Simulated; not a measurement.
A relaxed cell of Zr₄AgSe₃ is given with its symmetry left out. The cell was found from a structure generator's guess, not taken from experiment.

These are results of DFT PBE, scalar-relativistic, plane waves, PAW, not measurements. Cutoff 420 eV, Γ-centred mesh, Gaussian smearing, no spin polarisation.

```
Zr Ag Se
1.0
     6.76298    0.00000    0.00000
     0.00000    6.76298    0.00000
     0.00000    0.00000    3.38098
Zr Ag Se
4 1 3
Direct
  0.74189 0.74189 0.50000
  0.25811 0.25811 0.50000
  0.25811 0.74189 0.50000
  0.74189 0.25811 0.50000
  0.00000 0.00000 0.00000
  0.50000 0.50000 0.00000
  0.50000 0.00000 0.00000
  0.00000 0.50000 0.00000
```

Energies over the elements count from the elements' standard structures at the same level, with no fitted energy shifts.

Question: What space group does it have?

Answer: P4/mmm (No. 123). Conventional cell: a = 6.763 Å, c = 3.381 Å. Zr has 6 Se at 2.87–2.93 Å, 2 Ag at 2.99 Å and 6 Zr at 3.27–3.49 Å; around Ag lie 8 Zr at 2.99 Å, 2 Ag at 3.38 Å and 4 Se at 3.38 Å; Se on a site of symmetry 4/mmm is surrounded by 8 Zr at 2.87 Å and 6 Se at 3.38 Å; around Se on a site of symmetry mmm lie 8 Zr at 2.93 Å, 4 Se at 3.38 Å and 2 Ag at 3.38 Å.

Question: What is its formation energy per atom?

Answer: −0.79 eV/atom.

Question: Is it a metal?

Answer: Yes, bands cross the Fermi level on the 6×6×10 mesh.

The last run used a 6×6×10 mesh (in the run's order of axes) for its 8-atom cell and Gaussian smearing of 0.10 eV. An odd number of electrons in the primitive cell allows no gap without spin; a larger cell or a magnetic state could open one. The reference form of Se is held partly by dispersion forces, which this level lacks. A structure relaxed within its symmetry needn't be a true minimum. Another cell of the same search, in P-6m2, lies 113 meV/atom lower, so this cell isn't the stable form at this level.

Wall time of the runs with 8 atoms in the input, where recorded: PBE single point (2 runs), 62 to 67 s each; PBE cell relaxation (3 runs), 3.6 to 5.6 min each. They ran on one thread of Intel Xeon at 2.7 GHz. Launch command: `dft run input.yaml --threads 1 --pin off --max-ram 2560MiB --backend cpu --events-out ev --progress --plain --runs-dir out`. The times give a sense of scale, and aren't a controlled comparison. The hosts were shared, and the program was a development build.
